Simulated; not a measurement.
**Mg started on an Al site next to H started midway between two neighbours in wurtzite AlN, 97 atoms, charge −1**

Computed with DFT, PBEsol, PAW, plane waves.

Command:

```sh
dft run in.yaml --threads 7 --pin off --max-ram 26600MiB --runs-dir r --events-out ev --progress --plain
```

The input less its lattice and atoms (starting moments on atoms near the defect: 1 μB in all):

```yaml
crystal:
  symmetry: { detect: false }
kpoints:
  mp_grid: { grid: [1, 1, 1], shift: [0.25, 0.25, 0.25] }
hamiltonian:
  xc: pbesol
total_charge: -1
magnetization:
  spin_polarized: true
scf:
  occupations: { method: fermi_dirac, width: 0.01 }
relax:
  f_tol: 0.03
  max_steps: 80
  escape_saddle: false
  adjacent_minimum: "off"
output:
  forces: true
  eigenvalues: true
  populations: true
  charged_corrections: { epsilon: 8.5 }
```

Start:

```xyz
97
Lattice="9.3414 0.0000 0.0000 0.0000 10.7866 0.0000 0.0000 0.0000 9.9671" Properties=species:S:1:pos:R:3 pbc="T T T"
Al    1.5829    0.8574    2.4514
Al    1.5715    0.8874    7.4699
Al    9.3279    3.5978    2.4700
Al    9.3297    3.6134    7.4616
Al    4.6792    0.8822    2.4426
Al    4.6354    0.8809    7.4844
Al    3.0818    3.5844    2.4786
Al    3.1143    3.5993    7.4379
Al    1.5765    6.3079    2.4893
Al    1.5539    6.3160    7.4516
Al    9.3377    8.9587    2.4779
Al    0.0063    9.0018    7.4607
Al    7.7840    0.8868    2.4755
Al    7.7846    0.8528    7.5023
Al    6.2588    3.5521    2.4653
Al    6.2099    3.5676    7.4669
Al    4.6812    6.3258    2.5037
Al    4.6799    6.3229    7.4769
Al    3.0894    8.9859    2.4537
Al    3.1034    8.9774    7.4358
Al    7.7904    6.3065    2.4694
Al    7.7924    6.3051    7.4796
Al    6.1869    8.9733    2.4384
Al    6.2399    8.9616    7.4289
Al    9.3107    1.7743    4.9464
Al    9.3351    1.8098    9.9565
Al    3.0862    1.8353    4.9788
Al    3.1546    1.8227    9.9650
Al    1.5576    4.4965    4.9495
Al    1.5749    4.4889    9.9566
Al    9.3343    7.1904    4.9579
Al    9.3143    7.2016    0.0295
Al    6.2374    1.7831    5.0011
Al    6.2373    1.8150    0.0264
Al    4.7014    4.4730    0.0019
Al    3.1086    7.2191    4.9538
Al    3.0756    7.1953    9.9659
Al    1.5525    9.8836    4.9311
Al    1.5598    9.8641    9.9622
Al    7.7496    4.4694    4.9957
Al    7.7620    4.4947    9.9519
Al    6.2293    7.1761    4.9849
Al    6.2356    7.1705    0.0022
Al    4.6702    9.9250    4.9751
Al    4.6927    9.8961    9.9269
Al    7.7753    9.8735    4.9856
Al    7.7828    9.9101    9.9480
N     0.0180    1.7704    1.8983
N     0.0171    1.8027    6.8524
N     3.1213    1.8039    1.8647
N     3.1320    1.7813    6.8363
N     1.5864    4.4894    1.8951
N     1.5629    4.5177    6.8712
N     0.0195    7.2052    1.9017
N     9.3058    7.1973    6.8584
N     6.1886    1.7753    1.8974
N     6.2809    1.7600    6.8393
N     4.6800    4.4883    1.8993
N     4.6491    4.5165    6.8656
N     3.1131    7.2024    1.9304
N     3.1118    7.1914    6.8776
N     1.5624    9.8825    1.8941
N     1.5587    9.9066    6.8747
N     7.7326    4.4990    1.8508
N     7.7917    4.4921    6.8805
N     6.2440    7.2226    1.9196
N     6.2146    7.1755    6.8739
N     4.6548    9.8850    1.8923
N     4.6467    9.8675    6.8836
N     7.7923    9.8713    1.8780
N     7.7689    9.8754    6.8661
N     1.5725    0.9146    4.3694
N     1.5456    0.9171    9.3726
N     0.0058    3.6066    4.3987
N     0.0192    3.6222    9.3467
N     4.6432    0.9060    4.4051
N     4.6720    0.8736    9.3540
N     3.0644    3.5904    4.4023
N     3.0988    3.5585    9.3721
N     1.5477    6.3330    4.3479
N     1.5644    6.2923    9.3726
N     9.3353    8.9917    4.4050
N     9.3296    8.9699    9.3956
N     7.7637    0.8881    4.3733
N     7.7460    0.9102    9.3520
N     6.2633    3.5859    4.3929
N     6.2480    3.5717    9.3812
N     4.6812    6.6374    4.2735
N     4.6661    6.3012    9.3502
N     3.0743    8.9914    4.3533
N     3.1451    8.9632    9.3457
N     7.7540    6.2927    4.3887
N     7.7875    6.3045    9.3283
N     6.2000    8.9916    4.4133
N     6.2261    9.0028    9.3660
Mg    4.6992    4.1541    5.0729
H     4.6679    5.3696    4.6496
```

Steps:

| step | energy less the first (eV) | largest force component (eV/Å) |
| --- | --- | --- |
| start | 0.000 | 8.260 |
| 1 | -2.491 | 4.559 |
| 2 | -3.848 | 1.855 |
| 3 | -4.087 | 0.790 |
| 4 | -4.165 | 0.502 |
| 5 | -4.193 | 0.274 |
| 6 | -4.244 | 0.598 |
| 7 | -4.353 | 0.651 |
| 8 | -4.506 | 0.576 |
| 9 | -4.561 | 1.111 |
| 10 | -4.612 | 0.480 |
| 11 | -4.629 | 0.312 |
| 12 | -4.636 | 0.074 |
| 13 | -4.637 | 0.042 |
| 14 | -4.638 | 0.027 |
| 15 | -4.638 | 0.033 |
| 16 | -4.647 | 0.332 |
| 17 | -4.672 | 0.545 |
| 18 | -4.740 | 0.662 |
| 19 | -4.868 | 0.586 |
| 20 | -5.014 | 0.483 |
| 21 | -5.157 | 0.404 |
| 22 | -5.299 | 0.351 |
| 23 | -5.362 | 0.136 |
| 24 | -5.365 | 0.093 |
| 25 | -5.367 | 0.042 |
| 26 | -5.368 | 0.003 |

End:

```
Al N Mg H
1.0
     9.34145    0.00000    0.00000
     0.00000   10.78657    0.00000
     0.00000    0.00000    9.96706
Al N Mg H
47 48 1 1
Cartesian
  1.5715 0.8962 2.4763
  1.5652 0.9015 7.4483
  0.0191 3.6036 2.4827
  9.3397 3.5896 7.4510
  4.6844 0.8953 2.4724
  4.6850 0.9027 7.4425
  3.1170 3.5830 2.4527
  3.1291 3.5948 7.4684
  1.5661 6.2923 2.4540
  1.5664 6.2923 7.4536
  0.0112 8.9854 2.4695
  0.0118 8.9844 7.4525
  7.7993 0.8987 2.4754
  7.7985 0.8959 7.4490
  6.2548 3.5858 2.4683
  6.2428 3.5906 7.4626
  4.6854 6.3071 2.4514
  4.6820 6.2895 7.4673
  3.1235 8.9817 2.4781
  3.1246 9.0068 7.4548
  7.7948 6.2902 2.4699
  7.7911 6.2874 7.4413
  6.2442 8.9868 2.4733
  6.2385 8.9895 7.4475
  0.0190 1.8083 4.9519
  0.0122 1.7990 9.9488
  3.1143 1.7846 4.9502
  3.1250 1.7876 9.9403
  1.6040 4.4975 4.9566
  1.5632 4.4924 9.9375
  0.0044 7.1859 4.9552
  0.0080 7.1881 9.9404
  6.2583 1.7938 4.9494
  6.2429 1.7898 9.9439
  4.6854 4.4923 9.9255
  3.1334 7.1716 4.9563
  3.1217 7.1985 9.9379
  1.5620 9.8770 4.9622
  1.5664 9.8885 9.9471
  7.8037 4.4799 4.9500
  7.8010 4.4943 9.9457
  6.2384 7.2085 4.9506
  6.2456 7.1961 9.9392
  4.6815 9.8805 4.9541
  4.6843 9.8886 9.9470
  7.8081 9.8896 4.9628
  7.7983 9.8873 9.9436
  0.0151 1.8005 1.8844
  0.0096 1.7953 6.8602
  3.1281 1.7741 1.8629
  3.1226 1.7935 6.8646
  1.5624 4.5004 1.8598
  1.5511 4.4862 6.8906
  0.0061 7.1941 1.8707
  0.0097 7.1902 6.8611
  6.2415 1.7797 1.8691
  6.2458 1.7906 6.8633
  4.6876 4.4922 1.8746
  4.6900 4.4895 7.0089
  3.1137 7.1977 1.8606
  3.1208 7.2165 6.8899
  1.5663 9.8850 1.8799
  1.5619 9.8896 6.8673
  7.8092 4.5006 1.8697
  7.7948 4.4929 6.8631
  6.2565 7.2003 1.8612
  6.2381 7.1959 6.8636
  4.6834 9.8801 1.8826
  4.6841 9.8899 6.8606
  7.8005 9.8885 1.8765
  7.8001 9.8842 6.8672
  1.5561 0.8715 4.3749
  1.5628 0.8951 9.3518
  0.0293 3.6066 4.3803
  0.0077 3.5894 9.3520
  4.6870 0.8893 4.3741
  4.6850 0.8948 9.3467
  3.0230 3.5005 4.3017
  3.1134 3.5826 9.3754
  1.5426 6.3095 4.3449
  1.5649 6.2943 9.3524
  0.0089 8.9799 4.3716
  0.0120 8.9863 9.3543
  7.8168 0.8816 4.3735
  7.8025 0.8943 9.3526
  6.3558 3.5240 4.3240
  6.2562 3.5828 9.3727
  4.7035 6.4372 4.3011
  4.6838 6.3099 9.3747
  3.1131 8.9948 4.3788
  3.1244 9.0008 9.3560
  7.7940 6.2927 4.3728
  7.7968 6.2907 9.3438
  6.2576 9.0127 4.3735
  6.2413 8.9950 9.3503
  4.6957 4.4887 4.9193
  3.1770 5.3689 5.7326
```

Self-consistency was reached.

Time: 9.2 min of wall time on 7 threads of a Neoverse-V2 processor, on a host shared with other runs; peak host memory 3.3 GiB.

Q: How much energy did the relaxation gain, and which atom moved most?

A: 5.37 eV in 26 steps, from a start with small random displacements (neighbours that lie too close to an added atom are first pushed off); atom 97 (H) moved 1.84 Å, the median atom 0.04 Å (drift of the whole cell removed).

The moment started at 1 μB and ended at 1.0 μB; no other spin state is shown. The one k point has no symmetry partners, which can distort the end along one axis.
